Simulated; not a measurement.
A relaxed cell of HfTe2 is given with its symmetry left out. The cell was found from a structure generator's guess, not taken from experiment.

These are results of DFT PBE+D3(BJ), scalar-relativistic, plane waves, PAW, not measurements. Cutoff 420 eV, Γ-centred mesh, Gaussian smearing, no spin polarisation.

Only a and b repeat, and vacuum parts the sheet from its images along c.

```cif
data_structure
_symmetry_space_group_name_H-M 'P 1'
_symmetry_Int_Tables_number 1
_cell_length_a 3.9002
_cell_length_b 3.9002
_cell_length_c 45.6628
_cell_angle_alpha 90.000
_cell_angle_beta 90.000
_cell_angle_gamma 120.000
_cell_volume 601.54
loop_
_atom_site_label
_atom_site_type_symbol
_atom_site_fract_x
_atom_site_fract_y
_atom_site_fract_z
_atom_site_occupancy
Hf1 Hf 0.00000 0.00000 0.18230 1
Hf2 Hf 0.00000 0.00000 0.34329 1
Te1 Te 0.66667 0.33333 0.22142 1
Te2 Te 0.33333 0.66667 0.14289 1
Te3 Te 0.33333 0.66667 0.38270 1
Te4 Te 0.66667 0.33333 0.30417 1
```

The zero of energy is the elements' standard structures at the same level; no fitted shifts are applied.

**Question.** What layer group does it have?

**Answer.** p-6m2 (No. 78). In-plane cell: a = 3.900 Å, b = 3.900 Å, γ = 120.0°, thickness 10.95 Å between the outermost nuclei. Hf at height 1.80 Å has 6 Te at 2.87–2.88 Å; Te at height 3.59 Å has 3 Hf at 2.87 Å; Te at height 0.00 Å has 3 Hf at 2.88 Å.

**Question.** What is its formation energy per atom?

**Answer.** −0.71 eV/atom. A negative formation energy is needed for stability but isn't enough: competing phases decide.

**Question.** Is it a metal?

**Answer.** Yes, bands cross the Fermi level on the 12×12×1 mesh.

The last run used a 12×12×1 mesh for its 6-atom cell and Gaussian smearing of 0.10 eV. These runs have no spin–orbit coupling, which can matter for Hf and Te. Symmetry constrained the relaxation, so the result can be a saddle point.

Wall-clock times with 6 atoms in the input, where recorded: PBE+D3(BJ) single point, 6.1 s; PBE+D3(BJ) cell relaxation, 44 s. They ran on 4 threads of Intel Xeon Platinum 8488C (Sapphire Rapids). Launch command: `dft run input.yaml --threads 4 --pin off --max-ram 8192MiB --backend cpu --events-out ev --progress --plain --runs-dir out`. The times give a sense of scale, and aren't a controlled comparison. The hosts were shared, so the times are rough. The program was a development build.
